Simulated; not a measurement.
**LiBr (wurtzite) under strain**

LiBr in the wurtzite structure, relaxed with r2SCAN in a PAW code. It is hexagonal, P6_3mc (No. 186); conventional cell a = 4.158 Å, c = 6.687 Å, 25.03 Å³ an atom. Li is surrounded by 4 Br at 2.53–2.54 Å; Br is surrounded by 4 Li at 2.53–2.54 Å.

The axes x, y and z are those of this cell:
```
CELL_PARAMETERS angstrom
4.15775 0.00000 0.00000
-2.07887 3.60072 0.00000
0.00000 0.00000 6.68667
ATOMIC_POSITIONS crystal
Li 0.33333 0.66667 0.99773
Li 0.66667 0.33333 0.49773
Br 0.33333 0.66667 0.37727
Br 0.66667 0.33333 0.87727
```

Unstrained: With PBE the gap is 4.975 eV and direct, at Γ. With r2SCAN the gap is 5.638 eV and direct, at Γ. The HSE06 gap is direct at Γ: 6.153 eV. Meshes: PBE 12×12×4, r2SCAN 12×12×4, HSE06 6×6×4. Strains are changes of length per length. After each strain the atoms were relaxed again with r2SCAN within the symmetry that the strain leaves, so tilts or polar shifts that break it weren't tested; points keep the names that they have in the unstrained zone. Spin-unpolarised throughout. Whether this structure exists isn't addressed.

Changes of the least gap in eV (an overlap counts as a negative gap):

| strain | volume change (%) | space group | PBE | r2SCAN | HSE06 | energy rise, r2SCAN (meV/atom) |
| --- | --- | --- | --- | --- | --- | --- |
| epitaxial +3.0 % in the xy plane, free normal strain -3.00 % | +2.9 | P6_3mc | -0.223 | -0.234 | -0.236 | 4.4 |
| isotropic -5.0 % on every length | -14.3 | P6_3mc | +0.430 | +0.477 | +0.464 | 43.9 |
| uniaxial -1.5 % along z | -1.5 | P6_3mc | -0.002 | +0.001 | -0.001 | 0.6 |
| epitaxial +2.5 % in the xy plane, free normal strain -2.35 % | +2.6 | P6_3mc | -0.185 | -0.195 | -0.196 | 3.1 |

Epitaxial +3.0 % in the xy plane, free normal strain -3.00 %. HSE06: the gap goes from 6.153 to 5.917 eV (-0.236 eV). Stress change with r2SCAN, compression positive: xx -0.89, yy -0.89, zz +0.01 GPa.

Isotropic -5.0 % on every length. HSE06: the gap goes from 6.153 to 6.617 eV (+0.464 eV). Stress change with r2SCAN, compression positive: xx +4.51, yy +4.51, zz +4.52 GPa. For HSE06, dE_g/d ln V = -3.0 eV over this step.

Uniaxial -1.5 % along z, other directions held. HSE06: the gap goes from 6.153 to 6.152 eV (-0.001 eV). Stress change with r2SCAN, compression positive: xx +0.24, yy +0.24, zz +0.50 GPa.

Epitaxial +2.5 % in the xy plane, free normal strain -2.35 %. HSE06: the gap goes from 6.153 to 5.957 eV (-0.196 eV). Stress change with r2SCAN, compression positive: xx -0.78, yy -0.78, zz 0.00 GPa.

The runs are scalar-relativistic, without spin-orbit coupling.

The meshes of the hybrids are coarse, so their gaps aren't converged to the digits shown.

Wall-clock times with 4 atoms in the input: PBE single point (5 runs), 12 to 18 s each; r2SCAN single point (5 runs), 23 to 34 s each; HSE06 single point (5 runs), 5.2 to 8.6 min each. They ran on 2 threads (processor not recorded). Launch command: `dft run input.yaml --threads 2 --pin off --max-ram 2211MiB --backend cpu --events-out ev --progress --plain --runs-dir out`. This isn't a like-for-like benchmark. The program was a development build.
